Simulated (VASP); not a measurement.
## BP (a cell with a defect): single point with PBE

The system is BP (a cell with a defect).

```xyz
8
Lattice="-2.3483 2.2639 4.6129 2.2019 -2.2573 4.5364 2.2523 2.2378 -0.0349" Properties=species:S:1:pos:R:3 pbc="T T T"
P     1.0623    1.1117    1.2104
P     3.3137    1.0075    3.3651
P     0.9829    1.1260    5.5903
P     2.2559    0.2112    6.8947
B     1.1353    3.4828    3.6519
B     2.1093    2.0773    9.1199
B     2.1251   -0.2052    2.2058
B     2.1541    2.2261    4.3719
```

The cell was built by a generator and needn't be a form met in nature.

```
Program                : VASP 6.6.1
Task                   : single point
Functional             : PBE
Potentials or basis    : VASP PAW PBE potentials, release 64 (P, B)
Cutoff                 : 520 eV
k mesh                 : 3 × 3 × 5
Occupations            : methfessel-paxton, width 0.15 eV
Spin                   : no spin polarisation
Dipole correction      : no
Further INCAR settings : ALGO = Normal; EDIFF = 1e-06; NBANDS = 26
```

- Pressure: 4.2 GPa
- Largest force: 4.597 eV/Å
- Band gap on the k mesh: 0.19 eV, direct

Forces on the atoms (eV/Å):
```
P    1.505 -2.711 -2.960
P   -0.603 -1.435 -0.019
P   -1.372  1.325 -2.153
P   -0.525 -0.999  4.456
B    0.219  0.057 -1.278
B    0.074  1.609  0.353
B    1.047  1.872  0.680
B   -0.345  0.282  0.921
```

Stress tensor (GPa, compression positive):
```
 4.77 -1.83  5.34
-1.83  5.44  0.09
 5.34  0.09  2.24
```

Levels at points of the mesh, in eV from the valence-band top:
```csv
k point,band 12,band 13,band 14,band 15,band 16,band 17,band 18,band 19,band 20,band 21
"(0.00, 0.00, 0.00)",-2.02,-1.91,-1.23,-0.42,0.00,0.19,1.34,2.09,2.66,2.70
```

Run time: 45 s on 1 thread of Intel(R) Xeon(R) Platinum 8488C (Sapphire Rapids), with other jobs on the host, peak memory 0.2 GiB.

PBE gaps usually lie below the measured ones, often by a third to a half.
